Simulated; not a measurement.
The calculation used DFT PBE, scalar-relativistic, plane waves, PAW. Settings: cutoff 420 eV, Γ-centred meshes spaced at most about 0.3 Å⁻¹, and about 0.25 Å⁻¹ or finer for metals (2π included), Gaussian smearing. Collinear spin in cells that started with moments and kept them past the coarse steps, no spin elsewhere.

All energies are static (0 K, no zero-point motion). All come from trial cells, and lower structures may exist.

Question: Order these relaxed structures of TiRuO₄ by energy, lowest first, with the energy over the lowest of them.
A.

Space group Cmmm (No. 65). a = 6.546 Å, b = 6.661 Å, c = 2.969 Å, α = 90.00°, β = 90.00°, γ = 90.00°
| atom | site | symmetry | x | y | z |
| --- | --- | --- | --- | --- | --- |
| Ti | 2b | mmm | 0.5000 | 0.0000 | 0.0000 |
| Ru | 2d | mmm | 0.0000 | 0.0000 | 0.5000 |
| O | 4h | 2mm | 0.3055 | 0.0000 | 0.5000 |
| O | 4i | m2m | 0.5000 | 0.3015 | 0.0000 |

B.

Space group I-4m2 (No. 119). a = 3.858 Å, b = 3.858 Å, c = 9.640 Å, α = 90.00°, β = 90.00°, γ = 90.00°
| atom | site | symmetry | x | y | z |
| --- | --- | --- | --- | --- | --- |
| Ti | 2c | -4m2 | 0.0000 | 0.5000 | 0.2500 |
| Ru | 2a | -4m2 | 0.0000 | 0.0000 | 0.0000 |
| O | 4e | 2mm. | 0.0000 | 0.0000 | 0.2095 |
| O | 4f | 2mm. | 0.0000 | 0.5000 | 0.4580 |

Answer: A (0 meV/atom), B (66 meV/atom). Forms: A Ti and Ru ordered on rutile sites, Cmmm, moments up to 0.8 μB; B Ti and Ru ordered on anatase sites, I-4m2, moments up to 0.9 μB. Counting O atoms around Ru and Ti (those within 1.25 times the shortest such distance or 1.15 times the sum of covalent radii, 1.27 where that leaves under three): A has Ti 6, Ru 6; B has Ti 6, Ru 6.

Another magnetic order may lie lower. Cells relaxed within their symmetry can be saddle points. Some candidate types were left out of the draw beforehand, so a known form may be missing.

Of two of the runs behind this (PBE cell relaxation; inputs of 6 atoms), the shorter took 12 min of wall time and the longer 16 min, on one thread of Intel Xeon at 2.5 GHz (Skylake/Cascade Lake). Launch command: `dft run input.yaml --threads 1 --pin off --max-ram 2560MiB --backend cpu --events-out ev --progress --plain --runs-dir out`. The hosts were shared, and the program was a development build.
